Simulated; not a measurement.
**ScAs: a single-point run**

The task is a single-point run on ScAs. The structure is shown as the input types it.

Computed with an electronic-structure code (density functional or hybrid calculation with the settings of its input, plane waves (as first typed), unless a step's input says otherwise).

6 further runs of the same task are left out: 6 that didn't finish.

### 1 The structure to begin with

It takes space group Fm-3m (No. 225, cubic). Conventional cell: a = 5.474 Å, b = 5.474 Å, c = 5.474 Å, α = 90.00°, β = 90.00°, γ = 90.00°. Sc (site symmetry m-3m) is surrounded by 6 As at 2.74 Å. Around As (site symmetry m-3m) lie 6 Sc at 2.74 Å.

Structure file:

```cif
data_structure
_symmetry_space_group_name_H-M 'Fm-3m'
_symmetry_Int_Tables_number 225
_cell_length_a 5.4743
_cell_length_b 5.4743
_cell_length_c 5.4743
_cell_angle_alpha 90.000
_cell_angle_beta 90.000
_cell_angle_gamma 90.000
_cell_volume 164.05
loop_
_atom_site_label
_atom_site_type_symbol
_atom_site_symmetry_multiplicity
_atom_site_Wyckoff_symbol
_atom_site_fract_x
_atom_site_fract_y
_atom_site_fract_z
_atom_site_occupancy
Sc1 Sc 4 a 0.00000 0.00000 0.00000 1
As1 As 4 b 0.50000 0.00000 0.00000 1
```

### 2 The run

File input.yaml:

```yaml
crystal:
  lattice:
    - [0.0, 2.7371433426, 2.7371433426]
    - [2.7371433426, 0.0, 2.7371433426]
    - [2.7371433426, 2.7371433426, 0.0]
  atoms:
    - { symbol: Sc, position: [0.0, 0.0, 0.0] }
    - { symbol: As, position: [0.5, 0.5, 0.5] }
kpoints:
  mp_grid: { grid: [6, 6, 6] }
hamiltonian:
  xc: pbesol
scf:
  occupations: { method: fermi_dirac, width: 0.02 }
  n_extra_bands: 4
  convergence: { dr2_threshold: 1.0e-20 }
  max_iter: 73
output:
  forces: true
  stress: true
  eigenvalues: true
```

On the command line:

```console
dft run input.yaml --threads 4 --pin off --max-ram 3686MiB --backend cpu --events-out ev --progress --plain --runs-dir out
```

What happens when this is run?

The program finished normally. That alone doesn't make the input a sound one.

Look at the input: scf.convergence.dr2_threshold is 1.0e-20. What could go wrong: threshold needlessly tight. Once met, so tight a threshold does no harm; it costs cycles.

The test: delete scf.convergence.dr2_threshold (the default then holds).

Of two timed runs behind this (inputs of 2 atoms), the shorter took 1.4 s of wall time and the longer 1.5 s, on 4 threads (processor not recorded). Of these: PBEsol single point, 1.5 s. The program was a development build.
